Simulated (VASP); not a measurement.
# Al₂Au: relaxation of the cell

Al₂Au, Fm-3m (no. 225), 3 atoms in the cell. R2SCAN; PAW potentials Au_sv_GW, Al_GW (PBE set).

What the run is for: choice of potentials; Relaxation passes: 2.

## Input

INCAR.step1:
```
METAGGA  = R2SCAN         # meta-GGA
ISMEAR   = 1              # smearing method
SIGMA    = 0.1            # smearing width, eV
LWAVE    = F              # write WAVECAR
LCHARG   = F              # write CHGCAR
NSW      = 60             # ionic steps
PREC     = Accurate       # precision mode
LASPH    = T              # aspherical terms in the spheres
LREAL    = F              # projectors in reciprocal space
ALGO     = Normal         # electronic algorithm
EDIFF    = 1E-7           # SCF threshold, eV
NELM     = 120            # most SCF steps
GGA_COMPAT= F            
IBRION   = 2              # ionic algorithm
ISIF     = 3              # what is computed and relaxed
EDIFFG   = -0.005         # ionic threshold
NELMIN   = 4            
ENCUT    = 550            # plane-wave cutoff, eV
LMIXTAU  = T            
KPAR     = 2             
```

INCAR.step3, as INCAR.step1 but for:
```
- NSW = 60
- IBRION = 2
- ISIF = 3
- EDIFFG = -0.005
- NELMIN = 4
+ ISIF = 2
```

KPOINTS:
```
k-points
0
Gamma
  10 10 10
```

POSCAR.step1:
```
Al2Au
1.0
    0.0000000000      3.0000000000      3.0000000000
    3.0000000000      0.0000000000      3.0000000000
    3.0000000000      3.0000000000      0.0000000000
Au Al
1 2
Direct
    0.0000000000      0.0000000000      0.0000000000
    0.7500000000      0.7500000000      0.7500000000
    0.2500000000      0.2500000000      0.2500000000
```

Commands (each step's output is kept before the next begins):
```
cat potpaw_PBE.64/Au_sv_GW/POTCAR potpaw_PBE.64/Al_GW/POTCAR > POTCAR
cp INCAR.step1 INCAR
cp POSCAR.step1 POSCAR
mpirun -np 2 vasp_std > vasp.out
cp CONTCAR POSCAR
mpirun -np 2 vasp_std > vasp.out
cp CONTCAR POSCAR
cp INCAR.step3 INCAR
mpirun -np 2 vasp_std > vasp.out
```

## Result

- Volume (A^3): 54.095
- Pressure left (GPa): 0.01
- Ionic steps: 4
- SCF steps in all: 81

Ionic steps (each pass sets up its plane waves anew for its first cell):

| Pass | Step | Energy (eV) | Volume (A^3/atom) | Pressure (GPa) | SCF steps |
|---|---|---|---|---|---|
| 1 | 1 | -64.78487 | 18.0000 | 0.22 | 20 |
| 1 | 2 | -64.78487 | 18.0655 | -0.23 | 12 |
| 1 | 3 | -64.78494 | 18.0317 | 0.02 | 9 |
| 2 | 4 | -64.78503 | 18.0317 | 0.01 | 20 |

The volume after each pass is 18.0317, 18.0317 A^3/atom.

VASP 6.6.1 took 335 s on 2 cores (AMD EPYC 9R45 (Zen 5)), a shared host.
